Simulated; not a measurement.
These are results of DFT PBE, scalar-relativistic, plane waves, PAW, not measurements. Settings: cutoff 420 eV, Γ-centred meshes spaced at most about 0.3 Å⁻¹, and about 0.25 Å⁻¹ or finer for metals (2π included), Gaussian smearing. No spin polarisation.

These are static total energies at zero pressure.

Two forms of CdGaC4N4 were relaxed alike.

1.

```xyz
10
Lattice="3.8305 -4.0713 0.0000 3.8305 4.0713 0.0000 0.0000 0.0000 7.6947" Properties=species:S:1:pos:R:3 pbc="T T T"
Cd    3.8305    0.0000    3.8474
Ga    0.0000    0.0000    0.0000
C     6.2278    0.0000    6.2561
C     1.4333    0.0000    1.4386
C     6.2278    0.0000    1.4386
C     1.4333    0.0000    6.2561
N     5.4099    0.0000    5.4201
N     2.2512    0.0000    2.2746
N     5.4099    0.0000    2.2746
N     2.2512    0.0000    5.4201
```

2.

```xyz
10
Lattice="6.1558 0.0000 0.0000 0.0000 6.1558 0.0000 0.0000 0.0000 6.1558" Properties=species:S:1:pos:R:3 pbc="T T T"
Cd    3.0779    3.0779    3.0779
Ga    0.0000    0.0000    0.0000
C     1.1380    1.1380    1.1380
C     1.1380    5.0179    5.0179
C     5.0179    1.1380    5.0179
C     5.0179    5.0179    1.1380
N     1.8144    1.8144    1.8144
N     1.8144    4.3414    4.3414
N     4.3414    1.8144    4.3414
N     4.3414    4.3414    1.8144
```

Question: Which form is favoured at zero pressure, and by what margin per atom?

Answer: Cell 2 is lower, by 75 meV/atom. Cell 1 has space group Cmmm (No. 65), 24.0 Å³/atom and no gap on its mesh; cell 2 has space group P-43m (No. 215), 23.3 Å³/atom and no gap. The shortest distance is 1.17 Å (C–N) in cell 1 and 1.17 Å (C–N) in cell 2. Even the lower one lies +0.52 eV/atom against the reference forms of the elements (uncorrected), so neither is stable at this level. In cell 1, around Cd lie 4 N at 2.23 Å; around Ga lie 4 C at 2.03 Å; around C lie 1 N at 1.17 Å and 1 Ga at 2.03 Å; N is surrounded by 1 C at 1.17 Å and 1 Cd at 2.23 Å. In cell 2, Cd has 4 N at 2.19 Å; around Ga lie 4 C at 1.97 Å; C is surrounded by 1 N at 1.17 Å and 1 Ga at 1.97 Å; N is surrounded by 1 C at 1.17 Å and 1 Cd at 2.19 Å. Both come from invented guesses.

No dispersion correction is applied, so the spacing and binding between layers, chains or molecules are poorly described (Cmmm), and this can change margins and order among such cells. In Cmmm, P-43m an odd number of electrons in the primitive cell allows no gap without spin; a larger cell or a magnetic state could open one. Cells relaxed within their symmetry can be saddle points.
